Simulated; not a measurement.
# ScS (rocksalt): exact exchange against the cheap answer (a further series), part 2 of 3

Aim: see how the gap and pressure of ScS (rocksalt) move with the amount and range of exact exchange, and what each run costs.

DFT at several levels, plane waves, PAW.

## (3) r²SCAN50

Contents of input.yaml:

```yaml
crystal:
  lattice:
    - [0.0, 2.5830005352, 2.5830005352]
    - [2.5830005352, 0.0, 2.5830005352]
    - [2.5830005352, 2.5830005352, 0.0]
  atoms:
    - { symbol: Sc, position: [0.5, 0.5, 0.5] }
    - { symbol: S, position: [0.0, 0.0, 0.0] }
basis:
  ecutwfc: 500
  ecutrho_ratio: 4
kpoints:
  mp_grid: { grid: [6, 6, 6] }
hamiltonian:
  xc: r2scan50
scf:
  occupations: { method: gaussian, width: 0.05 }
  n_extra_bands: 13
output:
  forces: true
  stress: true
  eigenvalues: true
  populations: true
  dos: { projected: true, de: 0.02 }
```

Command:

```bash
dft run input.yaml --threads 4 --pin off --max-ram 8192MiB --backend cpu --events-out ev --progress --plain --runs-dir out
```

What it wrote:

```text
Warning: output.stress: scf.convergence.dr2_threshold = 1e-7 eV (the SCF's general default) is looser than the 2e-10 eV advised for a printed stress (1e-10 eV for each atom of the cell: 2). What an SCF threshold leaves in a stress goes as its square root, and in the free energy as the threshold itself, and one threshold admits the most on a small cell: of the crystals measured, under no hybrid functional and no lock of the moments, on runs that ended without the residual-converged pass, on stresses that held no estimate of that error, the worst erred by over 100 MPa in a component at 1e-7 eV an atom and by under 5 at 1e-10. Set scf.convergence.dr2_threshold to 2e-10 eV or tighter. The threshold is an SCF's pass mark: one that does not reach it within its budget of iterations ends unconverged, or closes short of it on a stop that the run arms, and scf.convergence.dr2_threshold's page says what that costs each kind of run
Warning: output.stress: scf.exx.energy_threshold = 1e-6 eV is looser than the 2e-8 eV advised for a stress under a hybrid functional (1e-8 eV for each atom of the cell: 2). Every SCF of the exchange loop can meet its threshold on dr2 while the loop round them stops early: no threshold on dr2 bounds what that leaves in the stress. Set scf.exx.energy_threshold to 2e-8 eV or tighter. The threshold is the loop's pass mark: a loop that does not reach it within its budget of cycles ends unconverged, and scf.exx.energy_threshold's page has the law
Warning: RAYON_NUM_THREADS=4 ignored (pool sized by the plan → 4); use --threads N
scf.n_extra_bands = 13 over 9 filled bands (N_el = 17.0): the run solves 22 bands
Engine: dft, aarch64-unknown-linux-gnu
Pseudopotentials: kind: paw
Pseudopotential: Sc, paw, valence charge 11, recommended cutoff 500 eV (meta_gga), Sc.paw
Pseudopotential: S, paw, valence charge 6, recommended cutoff 500 eV (meta_gga), S.paw
Functional definition: r2SCAN50
  parameter a = 0.5
  parameter k0 = 0.174
  parameter k1 = 0.065
  parameter a1 = 4.9479
  exchange = (1 - a)*r2scan_x(k0 = k0, k1 = k1, a1 = a1) + a*exact_x
  correlation = r2scan_c
Crystal: 2 atoms, lattice volume = 34.467 Å³
Basis set: ecut = 500 eV, 893 PW (Γ), exchange–correlation on 108×108×108 points (64 copies of the dense FFT grid, shifted against one another)
Bands: 22, of which v1, the nominal top of the filled ones, is band 9 counted from 1 (8 counted from 0)
Symmetry: 48 space group operations
Space group: Fm-3m (ITA 225), of the structure as read, at distance tolerance 3.3e-5 Å
k-points: 16 of 216
Non-local potential: Sc, projectors of the file, l = 0: 3, l = 1: 2, l = 2: 3, l = 3: 1
Non-local potential: S, projectors of the file, l = 0: 2, l = 1: 2, l = 2: 2
PAW form: soft (Blöchl's): semilocal exchange-correlation on the pseudo side does not see the compensation charge
PAW frozen core: Sc, regenerated for the run's functional, and the local potential with it (the file was generated under x = pbe(κ = 0.804, μ = 0.2195149727645171), c = pbe(β = 0.06672455060314922))
PAW frozen core: S, regenerated for the run's functional, and the local potential with it (the file was generated under x = pbe(κ = 0.804, μ = 0.2195149727645171), c = pbe(β = 0.06672455060314922))
PAW one-centre angular grid: Sc, 590 points (default); XC on 160 Gauss nodes
PAW one-centre angular grid: S, 302 points (default); XC on 160 Gauss nodes
Initial density: superposition of atomic densities (neutral atoms: chi_scale 0, normalization atom), corrected by the library's trained network
Initial wavefunctions: pseudopotential atomic-orbital guess
Functional: x = r2scan, c = r2scan; τ floored in thin density (d = 2e-4 eV/Å³), warm-up for x = 0.5 r2scan + 0.5 exact, c = r2scan; τ floored in thin density (d = 2e-4 eV/Å³)
SCF iter   1: F=—  HF=-3050.584952 eV  |F-HF|=—  |Δ(HF+E_count)|=         —  Δρ=9.71e-3  dr2=3.01e-2  dr2_τ=1.53e-2  ethr=1.77e-3  ⟨swp⟩=8.4  Hψ=1657  notcnv=0
preconditioner: auto → none  [insulator: Δε(μ)=0.066 eV  Ē_g=16.144 eV  σ=0.050 eV  W_gap=0.57  n_scr=8 (ndim 8)  ℏωp=19.0 eV  f_vac=0.000  D(μ)=1.29/eV (n_scr^D=14)]
SCF iter   2: F=—  HF=-3050.650024 eV  |F-HF|=—  |Δ(HF+E_count)|=   6.51e-2  Δρ=3.76e-3  dr2=3.62e-3  dr2_τ=8.00e-4  ethr=1.77e-4  ⟨swp⟩=4.1  Hψ=1027  notcnv=0  defer=9
SCF iter   3: F=—  HF=-3050.649701 eV  |F-HF|=—  |Δ(HF+E_count)|=   3.23e-4  Δρ=2.04e-3  dr2=6.90e-4  dr2_τ=4.55e-5  ethr=2.13e-5  ⟨swp⟩=2.4  Hψ=628  notcnv=0  defer=3
SCF iter   4: F=—  HF=-3050.650102 eV  |F-HF|=—  |Δ(HF+E_count)|=   4.02e-4  Δρ=6.06e-4  dr2=1.76e-4  dr2_τ=1.35e-5  ethr=4.06e-6  ⟨swp⟩=3.2  Hψ=563  notcnv=0  defer=3
iter 5 solved again at ethr=6.95e-8 eV; its pass at ethr=1.03e-6 eV (dr2=1.18e-5 eV) is discarded
SCF iter   5: F=—  HF=-3050.650049 eV  |F-HF|=—  |Δ(HF+E_count)|=   5.38e-5  Δρ=1.51e-4  dr2=1.16e-5  dr2_τ=2.40e-7  ethr=6.95e-8  ⟨swp⟩=2.3  Hψ=1003  notcnv=0  defer=1
SCF iter   6: F=—  HF=-3050.650047 eV  |F-HF|=—  |Δ(HF+E_count)|=   1.68e-6  Δρ=1.39e-5  dr2=5.19e-8  dr2_τ=3.54e-9  ethr=6.81e-8  ⟨swp⟩=2.1  Hψ=1035  notcnv=0  defer=1
SCF iter   7: F=—  HF=-3050.650047 eV  |F-HF|=—  |Δ(HF+E_count)|=   4.03e-8  Δρ=2.46e-6  dr2=1.29e-9  dr2_τ=4.73e-10  ethr=3.05e-10  ⟨swp⟩=3.3  Hψ=581  notcnv=0
SCF iter   8: F=-3050.650047 eV  HF=-3050.650047 eV  |F-HF|=5.91e-12  |Δ(HF+E_count)|=  9.10e-10  Δρ=3.76e-7  dr2=7.03e-11  dr2_τ=8.64e-12  ethr=7.59e-12  ⟨swp⟩=3.0  Hψ=558  notcnv=0
SCF 1 converged in 8 iterations: F = -3050.650047 eV  dr2 = 7.03e-11
Initial density: handed on by an earlier stage of this run
Initial wavefunctions: those handed on with the density
Functional: x = 0.5 r2scan + 0.5 exact, c = r2scan; τ floored in thin density (d = 2e-4 eV/Å³)
Frozen-core exchange: fock
iter 1 solved again at ethr=9.69e-4 eV; its pass at ethr=1.00e-1 eV (dr2=1.65e-1 eV) is discarded
[... 1 line left out ...]
preconditioner: auto → none  [insulator: Δε(μ)=0.486 eV  Ē_g=18.099 eV  σ=0.050 eV  W_gap=0.75  n_scr=8 (ndim 8)  ℏωp=16.7 eV  f_vac=0.000  D(μ)=0.67/eV (n_scr^D=0)]
[... 5 lines left out ...]
SCF 2 converged in 6 iterations: F = -3048.682274 eV  dr2 = 6.61e-8
hybrid outer 1: dexx = +3.753e-2 eV, tail = 2.26e-2 eV
Frozen-core exchange: fock
[... 1 line left out ...]
preconditioner: auto → none  [insulator: Δε(μ)=0.827 eV  Ē_g=17.933 eV  σ=0.050 eV  W_gap=0.75  n_scr=8 (ndim 8)  ℏωp=16.7 eV  f_vac=0.000  D(μ)=0.67/eV (n_scr^D=0)]
[... 4 lines left out ...]
SCF 3 converged in 5 iterations: F = -3048.726176 eV  dr2 = 4.12e-11
  Residual-converged pass: ⟨swp⟩=2.8  Hψ=510  notcnv=0  max |occ|·‖R‖ = 2.4e-6 eV (tolerance 2.4e-6 eV)  dr2=4.62e-11  dr2_τ=3.31e-11  dr2_onsite=1.76e-11  max |Δocc| = 7.3e-118
hybrid outer 2: dexx = +1.368e-3 eV, tail = 9.73e-4 eV, Δε = 2.67e-1 eV (about 8.11e-2 eV left of the loop's levels)
Frozen-core exchange: fock
SCF iter   1: F=—  HF=-3048.727905 eV  |F-HF|=—  |Δ(HF+E_count)|=         —  Δρ=4.39e-4  dr2=1.45e-4  dr2_τ=2.17e-6  ethr=2.86e-5  ⟨swp⟩=3.1  Hψ=729  notcnv=0
preconditioner: auto → none  [insulator: Δε(μ)=0.826 eV  Ē_g=17.911 eV  σ=0.050 eV  W_gap=0.75  n_scr=8 (ndim 8)  ℏωp=16.7 eV  f_vac=0.000  D(μ)=0.67/eV (n_scr^D=0)]
SCF iter   2: F=—  HF=-3048.727852 eV  |F-HF|=—  |Δ(HF+E_count)|=   5.30e-5  Δρ=1.74e-5  dr2=2.36e-5  dr2_τ=1.16e-8  ethr=6.49e-7  ⟨swp⟩=2.1  Hψ=492  notcnv=0
SCF iter   3: F=-3048.727942 eV  HF=-3048.727945 eV  |F-HF|=3.60e-6  |Δ(HF+E_count)|=   9.31e-5  Δρ=9.53e-5  dr2=6.58e-6  dr2_τ=1.02e-7  ethr=3.22e-10  ⟨swp⟩=4.9  Hψ=1188  notcnv=0
SCF 4 stopped early in 3 iterations: F = -3048.727942 eV  dr2 = 6.58e-6
hybrid outer 3: dexx = +1.164e-4 eV, tail = 4.78e-5 eV, Δε = 1.96e-2 eV (about 2.97e-3 eV left of the loop's levels)
Frozen-core exchange: fock
SCF iter   1: F=—  HF=-3048.727535 eV  |F-HF|=—  |Δ(HF+E_count)|=         —  Δρ=1.11e-4  dr2=3.53e-5  dr2_τ=1.24e-7  ethr=4.17e-7  ⟨swp⟩=3.5  Hψ=732  notcnv=0
preconditioner: auto → none  [insulator: Δε(μ)=0.827 eV  Ē_g=17.907 eV  σ=0.050 eV  W_gap=0.75  n_scr=8 (ndim 8)  ℏωp=16.7 eV  f_vac=0.000  D(μ)=0.67/eV (n_scr^D=0)]
SCF iter   2: F=—  HF=-3048.727532 eV  |F-HF|=—  |Δ(HF+E_count)|=   2.86e-6  Δρ=2.84e-5  dr2=3.10e-5  dr2_τ=9.54e-9  ethr=3.36e-8  ⟨swp⟩=2.8  Hψ=520  notcnv=0
SCF iter   3: F=—  HF=-3048.727532 eV  |F-HF|=—  |Δ(HF+E_count)|=   3.41e-8  Δρ=3.90e-6  dr2=3.10e-5  dr2_τ=1.01e-9  ethr=6.25e-10  ⟨swp⟩=3.3  Hψ=597  notcnv=0
SCF iter   4: F=—  HF=-3048.727944 eV  |F-HF|=—  |Δ(HF+E_count)|=   4.13e-4  Δρ=7.44e-5  dr2=3.25e-6  dr2_τ=1.01e-7  ethr=2.51e-11  ⟨swp⟩=5.1  Hψ=1241  notcnv=0
SCF iter   5: F=—  HF=-3048.727943 eV  |F-HF|=—  |Δ(HF+E_count)|=   1.20e-6  Δρ=2.54e-6  dr2=6.91e-7  dr2_τ=1.63e-10  ethr=2.51e-11  ⟨swp⟩=4.4  Hψ=1127  notcnv=0
SCF iter   6: F=—  HF=-3048.727946 eV  |F-HF|=—  |Δ(HF+E_count)|=   3.28e-6  Δρ=1.87e-5  dr2=1.64e-7  dr2_τ=4.30e-9  ethr=4.15e-12  ⟨swp⟩=5.1  Hψ=857  notcnv=0  defer=1
SCF iter   7: F=-3048.727946 eV  HF=-3048.727946 eV  |F-HF|=2.18e-11  |Δ(HF+E_count)|=   7.55e-8  Δρ=4.56e-7  dr2=5.81e-9  dr2_τ=1.03e-11  ethr=4.15e-12  ⟨swp⟩=5.0  Hψ=754  notcnv=0
SCF 5 converged in 7 iterations: F = -3048.727946 eV  dr2 = 5.81e-9
  Residual-converged pass: ⟨swp⟩=2.0  Hψ=436  notcnv=0  max |occ|·‖R‖ = 2.4e-6 eV (tolerance 2.4e-6 eV)  dr2=5.81e-9  dr2_τ=1.01e-11  dr2_onsite=5.02e-12  max |Δocc| = 5.4e-122
hybrid outer 4: dexx = +2.544e-7 eV, tail = 1.26e-8 eV, Δε = 4.99e-3 eV (about 4.23e-4 eV left of the loop's levels)
hybrid SCF converged: 4 outer / 21 inner (+8 warm-up), last move |dexx| = 2.54e-7 eV, tail = 1.26e-8 eV
Stability not checked: this state was not tested for a lower state beside it, because the functional holds exact exchange (a hybrid, or Hartree-Fock), whose exchange loop this test does not read (fock_operator; see scf.lower_state_search)
Free energy (F): -3048.727946 eV
Frozen-core exchange: fock
Harris-Foulkes:  -3048.727946 eV  (|F-HF|=2.18e-11)
Internal energy: -3048.727114 eV  (E = F + TS)
E sigma→0 (E₀):  -3048.727530 eV
Entropy (-TS):   -0.000832 eV (-0.416 meV/atom)
Fermi energy:    13.363351 eV
--- Per-component energies (eV) ---
  E_band       = -208.328595
  E_kinetic    = 372.837738
  E_local      = -842.603756  (includes V_loc(G=0)·N_el)
  E_nonlocal   = 105.533167
  E_hartree    = 286.093742
  E_xc         = -107.514478
  E_vxc        = -125.649501  (∫ρ·V_xc dr)
  E_exx        = -104.554208  (= α·E_x^exact, valence–valence)
  E_paw        = -1554.231434  (= ΣΔE_a)
  E_vpaw       = -85.325694  (= ΣTr[D̂ρ^β])
  E_aug_tail   = 0.000005  (compensation charges beyond the density's cutoff)
  E_vtau       = 3.800458  (kinetic-family band-sum trace: ∫τ·v_τ [+ j·A + Jᵃ·Aᵃ] dr)
  E_ewald      = -1203.688703
  E_core_change = -0.599189  (= ΣΔE_core)
  E_smearing   = -0.000832  (= −TS)
  E_closure    = 0.000000  (closes the sum)
  Σ components = -3048.727946   (vs F -3048.727946, Δ=-4.55e-13)
--- Forces (eV/Å), atoms counted from 1 ---
  atom   1  Sc     0.00000000    -0.00000000     0.00000000
  atom   2  S     -0.00000000    -0.00000000    -0.00000000
  max |Σ_I F_I| component: 3.23e-29 eV/Å
--- Stress (GPa, compression-positive) ---
       -0.323366       0.000000       0.000000
       -0.000000      -0.323366      -0.000000
        0.000000      -0.000000      -0.323366
  P = ⅓ Tr σ = -0.3234 GPa (-3.234 kbar)
--- Band table (eV; the first three rows and the last of 16) ---
  k-point 0: bands = ["-48.0093", "-23.1159", "-23.1159", "-23.1159", "-7.8914", "7.6363", "7.6363", "7.6363", "12.7187", "12.7187", "12.7187", "14.8108", "14.8108", "17.0975", "23.0005", "26.1685", "26.1685", "26.1685", "30.2109", "30.2109", "31.2337", "31.2337"]
  k-point 1: bands = ["-48.0031", "-23.1815", "-23.1188", "-23.1188", "-7.5152", "5.7420", "6.8052", "6.8052", "13.3395", "14.1665", "14.1665", "16.0732", "16.0732", "18.5535", "23.1901", "25.2861", "25.2861", "26.1799", "28.1207", "28.1207", "31.9213", "34.2106"]
  k-point 2: bands = ["-47.9924", "-23.3140", "-23.1282", "-23.1282", "-6.6447", "3.0726", "5.6619", "5.6619", "14.8150", "15.7158", "15.7158", "18.5423", "18.5423", "18.9144", "22.7220", "22.7220", "23.9133", "27.2321", "27.2321", "28.6767", "33.6773", "34.8404"]
  k-point 15: bands = ["-47.9782", "-23.2959", "-23.2312", "-23.1983", "-6.2376", "3.5393", "4.6755", "4.9207", "12.0493", "16.5824", "16.6973", "17.6324", "17.7752", "20.4312", "23.1083", "23.4286", "25.5525", "28.0662", "28.9093", "29.3537", "32.2973", "35.5080"]
--- Löwdin populations: 2 sites ---
  site symbol       q [e]
     0     Sc     10.3041
     1      S      6.5375
  spilling = 0.009317 (of n_electrons = 17.000000)
```

It took 16 s on 4 threads of Arm Neoverse V1, shared host; peak memory 1.3 GiB.

In short: volume 17.233 Å³/atom, pressure -0.32 GPa, no gap.

States per cell in windows of 1 eV (zero at the Fermi level), total and by projection:

| from | to | total | Sc 3d | S 3p |
| --- | --- | --- | --- | --- |
| -7 | -6 | 0.29 | 0.03 | 0.25 |
| -6 | -5 | 0.00 | 0.00 | 0.00 |
| -5 | -4 | 0.00 | 0.00 | 0.00 |
| -4 | -3 | 0.04 | 0.04 | 0.00 |
| -3 | -2 | 0.17 | 0.14 | 0.01 |
| -2 | -1 | 0.28 | 0.23 | 0.02 |
| -1 | 0 | 0.42 | 0.34 | 0.03 |
| 0 | 1 | 0.54 | 0.43 | 0.04 |
| 1 | 2 | 0.86 | 0.68 | 0.04 |
| 2 | 3 | 1.56 | 1.32 | 0.05 |
| 3 | 4 | 2.77 | 2.37 | 0.14 |
| 4 | 5 | 2.45 | 1.68 | 0.16 |
| 5 | 6 | 1.08 | 0.49 | 0.11 |

Below -7 eV the file holds 4.4 more states, down to its end at -10 eV.

The projection uses the shells of the potentials' files: it has no valence p orbitals on Sc, so such weight is missing from the shares.

[end of part 2 of 3]
